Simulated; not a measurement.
All numbers below come from DFT PBE, scalar-relativistic, plane waves, PAW. All cells share a 420 eV cutoff and Γ-centred k meshes spaced at most about 0.3 Å⁻¹ (2π included). No spin polarisation in the final relaxations.

All energies are static (0 K, no zero-point motion).

Compare these two cells of Ga₃BAs₄, each relaxed at this level.

1.

```
CELL_PARAMETERS angstrom
5.51174 0.00000 0.00000
0.00000 5.51174 0.00000
0.00000 0.00000 5.51174
ATOMIC_POSITIONS crystal
Ga 0.00000 0.00000 0.50000
Ga 0.00000 0.50000 0.00000
Ga 0.50000 0.00000 0.00000
B 0.50000 0.50000 0.50000
As 0.72767 0.72767 0.72767
As 0.72767 0.27233 0.27233
As 0.27233 0.72767 0.27233
As 0.27233 0.27233 0.72767
```

2.

```
CELL_PARAMETERS angstrom
3.86999 0.00000 0.00000
0.00000 3.86999 0.00000
0.00000 0.00000 11.22045
ATOMIC_POSITIONS crystal
Ga 0.00000 0.00000 0.76559
Ga 0.00000 0.00000 0.23441
Ga 0.50000 0.50000 0.50000
B 0.50000 0.50000 0.00000
As 0.50000 0.00000 0.10007
As 0.00000 0.50000 0.36698
As 0.50000 0.00000 0.63302
As 0.00000 0.50000 0.89993
```

**Question.** Which form is favoured at zero pressure, and by what margin per atom?

**Answer.** Cell 1 is lower, by 23 meV/atom. Cell 1 has Ga and B ordered on zinc blende sites, space group P-43m (No. 215), 20.9 Å³/atom and a gap of 0.54 eV on its mesh; cell 2 has Ga and B ordered on zinc blende sites, space group P-4m2 (No. 115), 21.0 Å³/atom and a gap of 0.36 eV. In cell 1, around Ga lie 4 As at 2.47 Å; B has 4 As at 2.17 Å; As is surrounded by 1 B at 2.17 Å and 3 Ga at 2.47 Å. In cell 2, around Ga on a site of symmetry 2mm lie 4 As at 2.44–2.45 Å; B has 4 As at 2.24 Å; As on its first site has 2 B at 2.24 Å and 2 Ga at 2.45 Å; 2 more sites not described. Both come from invented guesses.

Kohn–Sham gaps at this level usually fall short of measured ones. Cells relaxed within their symmetry can be saddle points.

Of two of the runs behind this (PBE cell relaxation; inputs of 8 atoms), the shorter needed 54 s of wall time and the longer 2.6 min, on one thread of Intel Xeon 6975P-C (Granite Rapids). Launch command: `dft run input.yaml --threads 1 --pin off --max-ram 2560MiB --backend cpu --events-out ev --progress --plain --runs-dir out`. The hosts were shared with other jobs. The program was a development build.
